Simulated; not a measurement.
TlI in the CsCl structure was relaxed with 5 functionals, cell and atoms free, the symmetry of the start kept (meshes: PBE 6×6×6, r2SCAN 6×6×6, PBEsol 6×6×6, LDA 6×6×6, HSE06 4×4×4). Spin-unpolarised throughout; all numbers are computed.

The PBEsol result:
Space group Pm-3m (No. 221). a = 4.138 Å, b = 4.138 Å, c = 4.138 Å, α = 90.00°, β = 90.00°, γ = 90.00°

| atom | site | symmetry | x | y | z |
| --- | --- | --- | --- | --- | --- |
| Tl | 1a | m-3m | 0.0000 | 0.0000 | 0.0000 |
| I | 1b | m-3m | 0.5000 | 0.5000 | 0.5000 |

It is cubic, Pm-3m (No. 221); a = 4.138 Å in the conventional setting, 35.42 Å³ an atom. Tl is surrounded by 8 I at 3.58 Å; I is surrounded by 8 Tl at 3.58 Å.

(1) What lattice does LDA give?

(2) What lattice does r2SCAN give?

(3) Held at the r2SCAN cell, what mean stress do LDA and PBE find, and does its sign point to their own minimum?

Answers

(1) a = 4.064 Å; the volume differs by -5.2 % from PBEsol's. Around Tl lie 8 I at 3.52 Å; around I lie 8 Tl at 3.52 Å.

(2) a = 4.244 Å; the volume differs by +7.9 % from PBEsol's. Tl has 8 I at 3.68 Å; I has 8 Tl at 3.68 Å.

(3) Yes. LDA -2.62 GPa, and its relaxed volume is -12.2 % from r2SCAN's; PBE +0.53 GPa, and its relaxed volume is +3.1 % from r2SCAN's. Compression counts positive, so a positive stress asks for a larger cell.

Wall times with 2 atoms in the input: LDA single point, 6 s; PBE band structure, 8.7 s; PBEsol relaxation, 14 s; LDA relaxation, 14 s; r2SCAN relaxation, 36 s; PBE relaxation, 37 s; HSE06 relaxation, 2.3 min. They ran on 2 threads of Intel Xeon at 2.5 GHz (Skylake/Cascade Lake). The times give a sense of scale, and aren't a controlled comparison. The hosts were shared, and the program was a development build.
